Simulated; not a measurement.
Computed with an electronic-structure code, DFT PBE, scalar-relativistic, plane waves, PAW. All cells share a 420 eV cutoff and Γ-centred k meshes spaced at most about 0.3 Å⁻¹ (about 0.25 or finer for metals, 2π included). No spin polarisation.

Energies over the elements count from the elements' standard structures at the same level (F₂ as a molecule), with no fitted energy shifts.

These are static total energies at zero pressure. The comparison covers the computed candidates alone. These runs have no spin–orbit coupling, which can matter for W. The cell is a metal run without spin; a magnetic state may lie lower.

A search for WF gave 5 distinct relaxed structures. Coordination counts F atoms around W (those within 1.25 times the shortest such distance or 1.15 times the sum of covalent radii). Cells relaxed within their symmetry can be saddle points.

Question: Which structure of WF came out lowest?

Answer: The one with space group Cmcm (No. 63), reached from: random cell with space group Cmcm. It has a = 10.034 Å, b = 4.516 Å, c = 4.672 Å, 13.2 Å³/atom, no gap on the mesh. W is surrounded by 2 F at 2.12 Å, 6 W at 2.70–2.87 Å and 2 F at 2.86 Å; F is surrounded by 2 W at 2.12 Å, 3 F at 2.24–2.26 Å and 1 F at 2.43 Å. Its energy over the elements is −0.77 eV/atom. It lies below the elements, which doesn't yet make it stable against other compounds or structures. An observed structure of this formula, if there is one, may be missing.

```xyz
8
Lattice="5.0172 -2.2582 0.0000 5.0172 2.2582 0.0000 0.0000 0.0000 4.6720" Properties=species:S:1:pos:R:3 pbc="T T T"
W     3.2522    0.7595    1.1680
W     6.7821    0.7595    1.1680
W     6.7821   -0.7595    3.5040
W     3.2522   -0.7595    3.5040
F     5.0172   -1.1284    4.6234
F     5.0172    1.1284    0.0486
F     5.0172   -1.1284    2.3846
F     5.0172    1.1284    2.2874
```

Question: How much higher is the P6_3/mmc structure with 15.7 Å³/atom and coordination W 6 (reached from: nickel arsenide type (P6_3/mmc))?

Answer: 1.77 eV/atom. It has the nickel arsenide type. It has no gap on its mesh.

Question: How much higher is the F-43m structure with 14.2 Å³/atom and coordination W 4 (reached from: zinc blende type (F-43m))?

Answer: 1.68 eV/atom. It has the zinc blende type. It has no gap on its mesh.

Some types were kept out of the candidates beforehand, so the set may lack a known form.
